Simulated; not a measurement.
## Calculated field gradients at the nuclei for TaNO at a changed volume

The cell is a structure deposited in the COD, relaxed with PBE at fixed cell and then changed (volume scaled by 1.06, ions relaxed).

```yaml
crystal:
  lattice:
    - [6.62045, -1.98361, 0.00000]
    - [6.62045, 1.98361, 0.00000]
    - [-2.05210, 0.00000, 6.54305]
  atoms:
    - { symbol: Ta, position: [0.60402, 0.60402, 0.21278] }
    - { symbol: Ta, position: [0.39598, 0.39598, 0.78722] }
    - { symbol: Ta, position: [0.31210, 0.31210, 0.19126] }
    - { symbol: Ta, position: [0.68790, 0.68790, 0.80874] }
    - { symbol: N, position: [0.75799, 0.75799, 0.14588] }
    - { symbol: N, position: [0.24201, 0.24201, 0.85412] }
    - { symbol: N, position: [0.44629, 0.44629, 0.13832] }
    - { symbol: N, position: [0.55371, 0.55371, 0.86168] }
    - { symbol: O, position: [0.13143, 0.13143, 0.21070] }
    - { symbol: O, position: [0.86857, 0.86857, 0.78930] }
    - { symbol: O, position: [0.35716, 0.35716, 0.49118] }
    - { symbol: O, position: [0.64284, 0.64284, 0.50882] }
```

Atoms are numbered from 1 in the order listed; like atoms form one site, named after its first atom.

Level of theory: DFT, PBE, plane waves and PAW, scalar-relativistic, 420 eV cutoff, Γ-centred 8×8×5 k-points, Fermi–Dirac smearing 0.02 eV.

C_Q = eQV_zz/h, which is 24.18 MHz for Q = 1 b and V_zz = 10²¹ V/m²; η = (V_xx − V_yy)/V_zz. Directions are in the Cartesian axes of the cell vectors above, for the atom listed; none is given where the gradient is under 0.02 or η is above 0.95.

Question: Give the quadrupolar parameters of the distinct sites.

Answer: 

| site | first atom | first shell | V_zz (10²¹ V/m²) | η | direction of V_zz (x, y, z) |
| --- | --- | --- | --- | --- | --- |
| Ta1 | 1 | 3 O at 1.94–2.02 Å, 3 N at 2.00–2.30 Å | 7.04 | 0.74 | -0.50 0.00 0.86 |
| Ta3 | 3 | 4 N at 1.92–2.22 Å, 2 O at 1.96–2.44 Å | 12.43 | 0.66 | 0.96 0.00 0.28 |
| N5 | 5 | 4 Ta at 2.10–2.22 Å | -0.65 | 0.43 | 0.69 0.00 0.73 |
| N7 | 7 | 3 Ta at 1.92–2.30 Å | -1.78 | 0.49 | 0.99 0.00 0.10 |
| O9 | 9 | 3 Ta at 2.02–2.44 Å | -3.08 | 0.87 | 0.00 0.00 1.00 |
| O11 | 11 | 2 Ta at 1.94–1.96 Å, angle 178° | 1.96 | 0.30 | 0.03 0.00 1.00 |

At O11 V_zz points along the line of its two bonds (within 4°).

Without spin–orbit coupling the gradients at and beside Ta can be off by some per cent, at some sites by more. With these PAW files V_zz is typically within 2 to 3 % of all-electron values, but misses above 10 % occur on Ta. At this changed cell the PBE pressure is -9 GPa.

The relaxation (6 steps) took 53 s of wall time (3.3 min of CPU time) and 1.2 GiB at its peak, on 4 threads of Intel Xeon 6975P-C (Granite Rapids) (x86_64; 16 cores open to the job, memory cap 8.0 GiB, no GPU), a shared host with a load of 0.6 a core.
